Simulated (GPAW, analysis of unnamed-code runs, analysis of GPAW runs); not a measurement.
# Charge-transition level of the bond-centred H in GaP (PBEsol) (GPAW), part 3 of 4

Aim: the charge-transition level of the bond-centred H in GaP, to be set beside the measurement. Set-up: PBEsol, plane waves 500 eV, 32-site cell, PBEsol lattice, k: the single point 1/4 1/4 1/4 then 2x2x2 shifted, dielectric constants 9.1 and 11.1 (handbook). The model is a cell of 32 host atoms with 1 H put in. The level is the Fermi energy at which two charge states have equal formation energy, after a correction for the images of the charge. A local or semilocal functional is the cheapest first rung.

GPAW 26.7.0; PBEsol, plane waves 500 eV, 32-site cell, PBEsol lattice, k: the single point 1/4 1/4 1/4 then 2x2x2 shifted, dielectric constants 9.1 and 11.1 (handbook).

So far: The structure; Relaxation, charge +1; Single point, charge +1.

## Step 4: Relaxation, charge 0

Level of this step: GPAW plane-wave PAW DFT, PBEsol; relaxation of all atoms of a defect supercell (GPAW).

The input, run.py:

```python
import numpy as np
from ase.io import read, write
from ase.parallel import parprint, world
from gpaw import GPAW, PW
from gpaw import setup_paths
from ase.optimize import BFGS

setup_paths.insert(0, '.')
atoms = read('POSCAR')
magmoms = np.zeros(len(atoms))
magmoms[[32, 27, 6, 15]] = 1 / 4
atoms.set_initial_magnetic_moments(magmoms)
calc = GPAW(mode=PW(500),
            xc='PBEsol',
            kpts=[[0.25, 0.25, 0.25]],
            occupations={'name': 'fermi-dirac', 'width': 0.01, 'fixmagmom': True},
            nbands=73,
            convergence={'density': 1e-05, 'forces': 0.001},
            maxiter=150,
            symmetry='off',
            txt='gpaw.txt')
atoms.calc = calc
opt = BFGS(atoms, trajectory='relax.traj', logfile='-')
done = opt.run(fmax=0.02, steps=80)
parprint('Converged:', done)
energy = atoms.get_potential_energy()
forces = atoms.get_forces()
parprint(f'Energy: {energy:.6f} eV, largest force {np.linalg.norm(forces, axis=1).max():.4f} eV/A')
calc.write('gs.gpw')
write('final.xyz', atoms)
parprint('Moments:', atoms.get_magnetic_moments().round(3))
for s in range(calc.get_number_of_spins()):
    parprint('Levels (eV), spin', s, calc.get_eigenvalues(kpt=0, spin=s)[-16:].round(3))
```

The input, POSCAR:

```
Ga P  H 
 1.0000000000000000
    -5.4810105820480155    5.4810105820480164   -5.4810105820480164
     5.4810105820480164    5.4810105820480164    5.4810105820480164
     5.4810105820480164   -5.4810105820480182   -5.4810105820480173
 Ga  P   H  
  16  16   1
Direct
  0.0023415627102020  0.0009080047579510  0.0002336882691396
  0.0024538761874429  0.2514085866428997  0.7506592843465170
[... 4 atom lines left out ...]
  0.2054168261985481  0.4535583440430507  0.2034654266025737
[... 1 atom line left out ...]
  0.4985533403203552 -0.0015951579609505  0.4974474050191715
[... 1 atom line left out ...]
  0.5007935367323164  0.4982785191907985 -0.0004827549997295
  0.4998377200159732  0.7515033812898470  0.7489675029350855
[... 3 atom lines left out ...]
  0.7500167995905358  0.7494455375458988  0.4977820275474849
[... 2 atom lines left out ...]
 -0.0021074156005670  0.4982494999415225  0.2476913186496871
[... 2 atom lines left out ...]
  0.2495163962117050  0.2512727949198985  0.2517608220171566
  0.2518345589358943  0.5011494685123187  0.0024598203870394
[... 4 atom lines left out ...]
  0.5432549178516826  0.7945125814664029  0.5458201648085704
[... 2 atom lines left out ...]
  0.7493194419085274  0.5013984998588686  0.5014401938862808
  0.7511614653395009  0.7521626110334625  0.2522546175901603
  0.3911109843363173  0.6217659750888032  0.3578236988227537
```

The run is started by

```console
> gpaw-setup -f PBEsol Ga H P
> OMP_NUM_THREADS=1 mpirun -n 4 gpaw python run.py > stdout
```

Log:

```text
__  _  _
 | _ |_)|_||  |
 |__||  | ||/\| - 26.7.0

Input parameters:
  mode=PW(ecut=500.0),
  convergence={'density': 1e-05, 'forces': 0.001},
  kpts=KPoints(kpts=array([[0.25, 0.25, 0.25]])),
  maxiter=150,
  nbands=73,
  occupations=Occupations(name='fermi-dirac', width=0.01, fixmagmom=True),
  symmetry=Symmetry(point_group=False, time_reversal=False),
  xc=XC(name='PBEsol')

Diagonalizing LCAO Hamiltonian
Converting LCAO to pw mode

                                P
                              Ga

                                   Ga
                       Ga P
                           P   P
                           Ga H
                   P             P
                Ga  Ga        Ga Ga
                     Ga P          Ga P
            P             P  P
                           Ga
                 P             P
               Ga     P     Ga  Ga
                    Ga
                        P   P
                         Ga

Atoms  # Å, Bohr magnetons
|    | symbol |         x |         y |         z |    initial magnetic moments |
|----|--------|-----------|-----------|-----------|-----------------------------|
|  0 |     Ga | -0.006576 |  0.016530 | -0.009138 | ( 0.0000,  0.0000,  0.0000) |
|  1 |     Ga |  5.478895 | -2.722949 | -2.749848 | ( 0.0000,  0.0000,  0.0000) |
|  2 |     Ga |  5.489858 | -0.014524 |  0.010524 | ( 0.0000,  0.0000,  0.0000) |
|  3 |     Ga |  5.467131 |  2.738437 |  2.754756 | ( 0.0000,  0.0000,  0.0000) |
|  4 |     Ga |  2.729826 | -2.735737 | -5.497234 | ( 0.0000,  0.0000,  0.0000) |
|  5 |     Ga |  2.726960 |  0.010077 | -2.751229 | ( 0.0000,  0.0000,  0.0000) |
|  6 |     Ga |  2.475262 |  2.496654 |  0.244870 | ( 0.0000,  0.0000,  0.2500) |
|  7 |     Ga |  2.740321 |  5.467567 |  2.725699 | ( 0.0000,  0.0000,  0.0000) |
|  8 |     Ga | -0.014805 | -0.002681 | -5.467834 | ( 0.0000,  0.0000,  0.0000) |
|  9 |     Ga |  0.013517 |  2.727237 | -2.746927 | ( 0.0000,  0.0000,  0.0000) |
| 10 |     Ga | -0.016431 |  5.478570 | -0.011139 | ( 0.0000,  0.0000,  0.0000) |
| 11 |     Ga |  5.484481 |  2.753515 | -2.725717 | ( 0.0000,  0.0000,  0.0000) |
| 12 |     Ga | -2.756488 |  2.738060 | -5.492783 | ( 0.0000,  0.0000,  0.0000) |
| 13 |     Ga | -2.726205 |  5.494296 | -2.744863 | ( 0.0000,  0.0000,  0.0000) |
| 14 |     Ga |  2.755124 |  2.750270 | -5.471475 | ( 0.0000,  0.0000,  0.0000) |
| 15 |     Ga |  2.725217 |  5.490220 | -2.731480 | ( 0.0000,  0.0000,  0.2500) |
| 16 |      P |  4.123628 | -4.111082 | -4.126064 | ( 0.0000,  0.0000,  0.0000) |
| 17 |      P |  4.105834 | -1.382590 | -1.385204 | ( 0.0000,  0.0000,  0.0000) |
| 18 |      P |  4.100060 |  1.361761 |  1.384863 | ( 0.0000,  0.0000,  0.0000) |
| 19 |      P |  4.125015 |  4.115811 |  4.123842 | ( 0.0000,  0.0000,  0.0000) |
| 20 |      P |  1.379282 | -1.384304 | -4.099757 | ( 0.0000,  0.0000,  0.0000) |
| 21 |      P |  1.389531 |  1.364927 | -1.370277 | ( 0.0000,  0.0000,  0.0000) |
| 22 |      P |  1.379980 |  4.113631 |  1.353015 | ( 0.0000,  0.0000,  0.0000) |
| 23 |      P |  6.847308 |  1.352638 | -1.378860 | ( 0.0000,  0.0000,  0.0000) |
| 24 |      P | -1.360765 |  1.387730 | -4.108632 | ( 0.0000,  0.0000,  0.0000) |
| 25 |      P | -1.364202 |  4.112593 | -1.389227 | ( 0.0000,  0.0000,  0.0000) |
| 26 |      P |  4.116588 |  1.384267 | -4.097734 | ( 0.0000,  0.0000,  0.0000) |
| 27 |      P |  4.368792 |  4.340672 | -1.614500 | ( 0.0000,  0.0000,  0.2500) |
| 28 |      P | -4.100628 |  4.093525 | -4.111399 | ( 0.0000,  0.0000,  0.0000) |
| 29 |      P |  1.366754 |  1.374517 | -6.832039 | ( 0.0000,  0.0000,  0.0000) |
| 30 |      P |  1.389542 |  4.106799 | -4.107256 | ( 0.0000,  0.0000,  0.0000) |
| 31 |      P |  1.388098 |  6.857125 | -1.377123 | ( 0.0000,  0.0000,  0.0000) |
| 32 |      H |  3.225458 |  3.590354 | -0.697013 | ( 0.0000,  0.0000,  0.2500) |

Unit cell  # Å
| periodic |         x |         y |         z |  lengths |     angles |
|----------|-----------|-----------|-----------|----------|------------|
|      yes | -5.481011 |  5.481011 | -5.481011 | 9.493389 | 109.471221 |
|      yes |  5.481011 |  5.481011 |  5.481011 | 9.493389 | 109.471221 |
|      yes |  5.481011 | -5.481011 | -5.481011 | 9.493389 | 109.471221 |

Number of symmetries: 1
Symmetry operations  # r_c * U_cc + t_c -> r_c
|   | kind |            matrix            |
|---|------|------------------------------|
| 0 |  E   |  1, 0, 0,  0, 1, 0,  0, 0, 1 |

BZ-sampling:
  Number of BZ points: 1
  Number of IBZ points: 1

K-points  # in reciprocal-cell coordinates
|   |                                coordinates |     weight |
|---|--------------------------------------------|------------|
| 0 | (  0.25000000,   0.25000000,   0.25000000) | 1.00000000 |

Plane wave coefficients: 16776
Cutoff: 500.0 eV

Spin-components: 2 (collinear spins)
Bands:           73
Projectors:      163
Spin-degeneracy: 1
Datatype:        complex128

Density:
  Valence electrons: 129.0
  Components: 2
  Grid points: [49 49 49]
  Charge: 0.0  # |e|

Potential:
  Grid points: [49 49 49]

species:
  Ga:
    name:    Gallium
    Z:       31.0
    valence: 3
    core:    28
    charge:  0.0  # [|e|]
    compensation charges:
      type: gauss
      rc: 0.37  # [Å]
      lmax: 2
    cutoffs:
      filter: 2.06  # [Å]
      core: 4.17  # [Å]
    projectors
    | kind |    occ | energy [eV] | rcut [Å] |
    |------|--------|-------------|----------|
    |   4s |  2.000 |      -8.959 |    1.164 |
    |   4p |  1.000 |      -2.572 |    1.164 |
    |    s |        |      18.252 |    1.164 |
    |    p |        |      24.640 |    1.164 |
    |    d |        |       0.000 |    1.164 |

    Using partial waves for Ga as LCAO basis

  P:
    name:    Phosphorus
    Z:       15.0
    valence: 5
    core:    10
    charge:  0.0  # [|e|]
    compensation charges:
      type: gauss
      rc: 0.30  # [Å]
      lmax: 2
    cutoffs:
      filter: 1.69  # [Å]
      core: 1.81  # [Å]
    projectors
    | kind |    occ | energy [eV] | rcut [Å] |
    |------|--------|-------------|----------|
    |   3s |  2.000 |     -13.916 |    0.953 |
    |   3p |  3.000 |      -5.479 |    0.953 |
    |    s |        |      13.296 |    0.953 |
    |    p |        |      21.732 |    0.953 |
    |    d |        |       0.000 |    0.953 |

    Using partial waves for P as LCAO basis

  H:
    name:    Hydrogen
    Z:       1.0
    valence: 1
    core:    0
    charge:  0.0  # [|e|]
    compensation charges:
      type: gauss
      rc: 0.15  # [Å]
      lmax: 2
    cutoffs:
      filter: 0.85  # [Å]
      core: 0.53  # [Å]
[...]
- Maximum integral of absolute [eigenst]ate change: 4e-08 eV^2 / valence electron
maximum number of iterations: 150

SCF iterations
|iter     | |      energy | eigst |  dens |force |  magmom |
|---------|-|-------------|-------|-------|------|---------|
|iter:   1| | -156.707509c| -5.43 |       |      |  +0.9997|
|iter:   2| | -156.707499c| -6.96 | -3.68 |      |  +0.9997|
|iter:   3| | -156.707473c| -6.22 | -3.74 |      |  +0.9998|
|iter:   4| | -156.707472c| -7.31 | -4.11 |      |  +0.9999|
|iter:   5| | -156.707471c| -7.57c| -4.40 |      |  +0.9999|
|iter:   6| | -156.707471c| -7.92c| -4.75 |      |  +1.0000|
|iter:   7| | -156.707471c| -8.36c| -5.20c|-1.96 |  +1.0000|
|iter:   8| | -156.707471c| -8.68c| -5.49c|-3.63c|  +1.0000|

Converged in 8 steps
Energy contributions relative to reference atoms: (reference = -994113.478596)

Energy contributions:
  Kinetic:         381.516146
  Coulomb:        -333.764082
  Zero:              0.155631
  External:          0.000000
  Xc:             -204.615167
  Entropy:          -0.000000
  Spinorbit:         0.000000
  ----------------------------
  Free energy:    -156.707471
  Extrapolated:   -156.707471

dipole moment: (0.374602, 2.192195, -163.158482)  # |e|*Ang

Total magnetic moment: (0.000000, 0.000000, 0.999999)

Local magnetic moments
|        x |        y |        z |
|----------|----------|----------|
[...]
Fermi levels: 6.288, 5.317
Eigenvalues  # (at kpt = [0.250, 0.250, 0.250])
| band index |      eig [eV] | occ [0-1] |      eig [eV] | occ [0-1] |
|------------|---------------|-----------|---------------|-----------|
[...]
|        ... |               |           |               |           |
[...]
Gap: 0.424 eV
Transition (v -> c):
  (s=1, k=0, n=64, [0.25, 0.25, 0.25]) -> (s=0, k=0, n=65, [0.25, 0.25, 0.25])
No difference between direct/indirect transitions

Forces  # eV/Ang
|        x |        y |        z |
|----------|----------|----------|
[...]
P
                              Ga

                         P         Ga
                       Ga
                           P   P
                            Ga
                   P           H P
                Ga  Ga        Ga Ga
                     Ga P          Ga P
            P             P  P
                          Ga
                 P             P
               Ga     P     Ga  Ga
                    Ga
                        P  P
                         Ga

Atoms  # Å, Bohr magnetons
|    | symbol |         x |         y |         z |    initial magnetic moments |
|----|--------|-----------|-----------|-----------|-----------------------------|
[...]
|  8 |     Ga |  0.068608 |  0.075849 | -5.450567 | ( 0.0000,  0.0000,  0.0009) |
|  9 |     Ga | -0.024072 |  2.731950 | -2.723722 | ( 0.0000,  0.0000,  0.0005) |
| 10 |     Ga | -0.024964 |  5.467252 |  0.010744 | ( 0.0000,  0.0000,  0.0005) |
| 11 |     Ga |  5.546350 |  2.712292 | -2.810408 | ( 0.0000,  0.0000,  0.0009) |
| 12 |     Ga | -2.738850 |  2.734617 | -5.486699 | ( 0.0000,  0.0000,  0.0080) |
| 13 |     Ga | -2.756637 |  5.456161 | -2.713048 | ( 0.0000,  0.0000,  0.0126) |
| 14 |     Ga |  2.744885 |  2.750824 | -5.472636 | ( 0.0000,  0.0000,  0.0079) |
| 15 |     Ga |  2.705961 |  5.561767 | -2.818497 | ( 0.0000,  0.0000,  0.0009) |
[...]
| 24 |      P | -1.390037 |  1.359371 | -4.099689 | ( 0.0000,  0.0000,  0.0010) |
| 25 |      P | -1.384201 |  4.103713 | -1.360674 | ( 0.0000,  0.0000,  0.0081) |
| 26 |      P |  4.090340 |  1.361614 | -4.096998 | ( 0.0000,  0.0000,  0.0010) |
| 27 |      P |  4.433287 |  4.446194 | -1.700806 | ( 0.0000,  0.0000,  0.1251) |
| 28 |      P | -4.084542 |  4.111842 | -4.141111 | ( 0.0000,  0.0000,  0.0038) |
| 29 |      P |  1.398475 |  1.406084 | -6.850266 | ( 0.0000,  0.0000,  0.0037) |
| 30 |      P |  1.356481 |  4.098142 | -4.098429 | ( 0.0000,  0.0000,  0.0010) |
| 31 |      P |  1.355936 |  6.841574 | -1.355465 | ( 0.0000,  0.0000,  0.0010) |
| 32 |      H |  3.522920 |  3.565464 | -0.807618 | ( 0.0000,  0.0000,  0.0072) |

Unit cell  # Å
| periodic |         x |         y |         z |  lengths |     angles |
|----------|-----------|-----------|-----------|----------|------------|
|      yes | -5.481011 |  5.481011 | -5.481011 | 9.493389 | 109.471221 |
|      yes |  5.481011 |  5.481011 |  5.481011 | 9.493389 | 109.471221 |
|      yes |  5.481011 | -5.481011 | -5.481011 | 9.493389 | 109.471221 |

convergence criteria:
- Maximum integral of absolute [dens]ity change: 1e-05 electrons / valence electron
- Maximum change in the atomic [forces] across last 2 cycles: 0.001 eV/Ang OR
Maximum error relative to the maximum force is below inf
- Maximum [total energy] change in last 3 cyles: 0.0005 eV / valence electron
- Maximum integral of absolute [eigenst]ate change: 4e-08 eV^2 / valence electron
maximum number of iterations: 150

SCF iterations
|iter     | |      energy | eigst |  dens |force |  magmom |
|---------|-|-------------|-------|-------|------|---------|
|iter:   1| | -156.707566c| -5.55 |       |      |  +0.9996|
|iter:   2| | -156.707560c| -7.04 | -3.78 |      |  +0.9996|
|iter:   3| | -156.707544c| -6.43 | -3.83 |      |  +0.9998|
|iter:   4| | -156.707544c| -7.43c| -4.18 |      |  +0.9998|
|iter:   5| | -156.707544c| -7.66c| -4.45 |      |  +0.9999|
|iter:   6| | -156.707544c| -8.02c| -4.79 |      |  +1.0000|
|iter:   7| | -156.707544c| -8.43c| -5.24c|-1.84 |  +1.0000|
|iter:   8| | -156.707544c| -8.74c| -5.53c|-3.70c|  +1.0000|

Converged in 8 steps
Energy contributions relative to reference atoms: (reference = -994113.478596)

Energy contributions:
  Kinetic:         381.527812
  Coulomb:        -333.772605
  Zero:              0.155585
  External:          0.000000
  Xc:             -204.618336
  Entropy:          -0.000000
  Spinorbit:         0.000000
  ----------------------------
  Free energy:    -156.707544
  Extrapolated:   -156.707544

dipole moment: (0.370586, 2.198993, -163.129564)  # |e|*Ang

Total magnetic moment: (0.000000, 0.000000, 0.999999)

Local magnetic moments
|        x |        y |        z |
|----------|----------|----------|
[...]
Fermi levels: 6.288, 5.317
Eigenvalues  # (at kpt = [0.250, 0.250, 0.250])
| band index |      eig [eV] | occ [0-1] |      eig [eV] | occ [0-1] |
|------------|---------------|-----------|---------------|-----------|
[...]
|        ... |               |           |               |           |
[...]
|         65 |         6.670 |     0.000 |         6.719 |     0.000 |
|         66 |         6.734 |     0.000 |         6.760 |     0.000 |
|         67 |         6.747 |     0.000 |         6.760 |     0.000 |
|         68 |         6.747 |     0.000 |         6.794 |     0.000 |
|         69 |         6.954 |     0.000 |         6.983 |     0.000 |
|         70 |         6.983 |     0.000 |         7.002 |     0.000 |
|         71 |         6.984 |     0.000 |         7.003 |     0.000 |
|         72 |         7.025 |     0.000 |         7.040 |     0.000 |

Gap: 0.423 eV
Transition (v -> c):
  (s=1, k=0, n=64, [0.25, 0.25, 0.25]) -> (s=0, k=0, n=65, [0.25, 0.25, 0.25])
No difference between direct/indirect transitions

Forces  # eV/Ang
|        x |        y |        z |
|----------|----------|----------|
[...]
| -0.00190 | -0.00604 |  0.00530 |  # P   25
| -0.00413 |  0.00249 |  0.00205 |  # P   26
| -0.00095 | -0.00283 |  0.00212 |  # P   27
|  0.00142 | -0.00276 | -0.00267 |  # P   28
|  0.00620 |  0.00189 |  0.00289 |  # P   29
| -0.00177 |  0.00236 |  0.00557 |  # P   30
| -0.00352 | -0.00408 |  0.00087 |  # P   31
|  0.00597 | -0.01071 |  0.00383 |  # H   32

# Writing to gs.gpw (mode='')
```

Step by step (22 of 27):

| step | energy less that of the first step (eV) |
| --- | --- |
| 0 | 0.0000 |
| 1 | -0.1457 |
| 2 | -0.3635 |
| 4 | -0.4178 |
| 5 | -0.4325 |
| 6 | -0.4401 |
| 7 | -0.4459 |
| 9 | -0.4610 |
| 10 | -0.4676 |
| 11 | -0.4730 |
| 12 | -0.4768 |
| 14 | -0.4806 |
| 15 | -0.4818 |
| 16 | -0.4835 |
| 17 | -0.4855 |
| 19 | -0.4882 |
| 20 | -0.4888 |
| 21 | -0.4893 |
| 22 | -0.4896 |
| 24 | -0.4899 |
| 25 | -0.4900 |
| 26 | -0.4901 |

The atoms that moved most (Å):

| atom | dx | dy | dz | length |
| --- | --- | --- | --- | --- |
| H33 | 0.297 | -0.025 | -0.111 | 0.318 |
| P28 | 0.064 | 0.106 | -0.086 | 0.151 |
| Ga9 | 0.083 | 0.079 | 0.017 | 0.116 |
| Ga16 | -0.019 | 0.072 | -0.087 | 0.114 |
| Ga12 | 0.062 | -0.041 | -0.085 | 0.113 |
| P23 | -0.073 | -0.003 | 0.077 | 0.106 |
| P22 | -0.078 | -0.048 | 0.005 | 0.092 |
| Ga7 | 0.053 | 0.048 | -0.041 | 0.082 |

The relaxed structure:

```xyz
33
Lattice="-5.4810 5.4810 -5.4810 5.4810 5.4810 5.4810 5.4810 -5.4810 -5.4810" Properties=species:S:1:pos:R:3 pbc="T T T"
Ga   -0.0353   -0.0279    0.0130
Ga    5.4424   -2.7507   -2.7074
Ga    5.4595   -0.0192    0.0099
Ga    5.4578    2.7325    2.7616
Ga    2.7288   -2.7237   -5.4943
Ga    2.7249   -0.0204   -2.7228
Ga    2.5282    2.5444    0.2039
Ga    2.7256    5.4667    2.7637
Ga    0.0686    0.0758   -5.4506
Ga   -0.0241    2.7319   -2.7237
Ga   -0.0250    5.4673    0.0107
Ga    5.5463    2.7123   -2.8104
Ga   -2.7389    2.7346   -5.4867
Ga   -2.7566    5.4562   -2.7130
Ga    2.7449    2.7508   -5.4726
Ga    2.7060    5.5618   -2.8185
P     4.1049   -4.0704   -4.1486
P     4.0906   -1.3805   -1.3542
P     4.1007    1.3211    1.4209
P     4.0931    4.0995    4.1237
P     1.3524   -1.3835   -4.1010
P     1.3113    1.3173   -1.3653
P     1.3074    4.1105    1.4298
P     6.8341    1.3636   -1.3542
P    -1.3900    1.3594   -4.0997
P    -1.3842    4.1037   -1.3607
P     4.0903    1.3616   -4.0970
P     4.4333    4.4462   -1.7008
P    -4.0845    4.1118   -4.1411
P     1.3985    1.4061   -6.8503
P     1.3565    4.0981   -4.0984
P     1.3559    6.8416   -1.3555
H     3.5229    3.5655   -0.8076
```

Neighbours of H33 at the end:

| atom | distance (Å) |
| --- | --- |
| P28 | 1.550 |
| Ga7 | 1.748 |
| Ga16 | 2.949 |
| Ga9 | 2.962 |
| Ga12 | 2.972 |
| P23 | 3.196 |
| P22 | 3.203 |
| P19 | 3.215 |

Read from the output:

* total moment: 1.0000 μB

First to last step the energy falls by 0.490 eV; the largest move, 0.32 Å, is that of H33. Judged within 0.08 Å, the space group went from P1 to R3m.

(Part 3 of 4 ends here.)

[Logs are printed without paths, hosts, clocks, repeated set-up lines and the standing remarks that a program may print on its own settings, such as how far it seeks lower states.]

[Hosts, paths, dates, database ids (printed as entryN), source tags and the programs' standing remarks are cut or masked in the printed files.]

[For some hosts the program warned that the k-mesh of the response run may be too coarse for force constants and the static dielectric constant; such warnings are not shown here.]
